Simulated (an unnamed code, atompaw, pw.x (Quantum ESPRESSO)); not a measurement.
**pw.x on fcc Au: one setting changed**

Potential: PAW, atompaw 4.2.0.5, PBEsol; core [Kr] 4d10 4f14, reference 5s2 5p6 5d10 6s1 6p0; waves: 5s (bound): rc 1.45 bohr; 6s (bound): rc 2.15 bohr; 5p (bound): rc 1.80 bohr; 6p (bound, empty): rc 2.15 bohr; 5d (bound): rc 1.95 bohr; 5d channel at 0.95 Ry: rc 1.95 bohr; local part: ultrasoft scheme with l = 3 at 0 Ry, radius 1.75 bohr; core correction: smooth core density matched at 1.30 bohr; augmentation: sinc compensation charge, radius 1.70 bohr; PAW radius 2.15 bohr; waves and projectors: custom rrkj vanderbiltortho.

The reference run (k-mesh 14³, cutoffs 85/850 Ry, Fermi–Dirac 0.01 Ry, mixing_beta 0.4, conv_thr 1e-9, no spin) gives -1.16 GPa at 17.095 Å³/atom, where all-electron LAPW gives -0.81 GPa. This run, with its own iteration cap, changes ecutwfc to 5, a wrong or extreme entry chosen on purpose.

```
&control
  calculation='scf', prefix='x', pseudo_dir='./', outdir='./tmp', tstress=.true., disk_io='none'
/
&system
  ibrav=0, nat=1, ntyp=1, ecutwfc=5, ecutrho=850, nbnd=18,
  occupations='smearing', smearing='fd', degauss=0.01
/
&electrons
  conv_thr=1e-09, mixing_beta=0.4, electron_maxstep=70
/
ATOMIC_SPECIES
Au 1.0 Au.UPF
CELL_PARAMETERS angstrom
  0.00000000 2.04462203 2.04462203
  2.04462203 0.00000000 2.04462203
  2.04462203 2.04462203 0.00000000
ATOMIC_POSITIONS crystal
Au 0.0000 0.0000 0.0000
K_POINTS automatic
14 14 14 0 0 0
```

```bash
pw.x < Au.scf.in > Au.scf.out
```

Q: How does the run end?

A: It stops with "memory_report: more bands than PWs!".

```
Message from routine setup:
     using ibrav=0 with symmetry is DISCOURAGED, use correct ibrav instead
     lattice parameter (alat)  =       5.4642  a.u.
     unit-cell volume          =     115.3628 (a.u.)^3
     number of electrons       =        19.00
     number of Kohn-Sham states=           18
     kinetic-energy cutoff     =       5.0000  Ry
     charge density cutoff     =     850.0000  Ry
     scf convergence threshold =      1.0E-09
     Exchange-correlation= SLA PW PSX PSC
     number of k points=   104  Fermi-Dirac smearing, width (Ry)=  0.0100
     Error in routine memory_report (1):
     more bands than PWs!
```

The run took about 0.6 s on one core of a shared host (Intel(R) Xeon(R) 6975P-C, 192 threads, 378 GiB, load 59).

The version of Quantum ESPRESSO was 7.5.
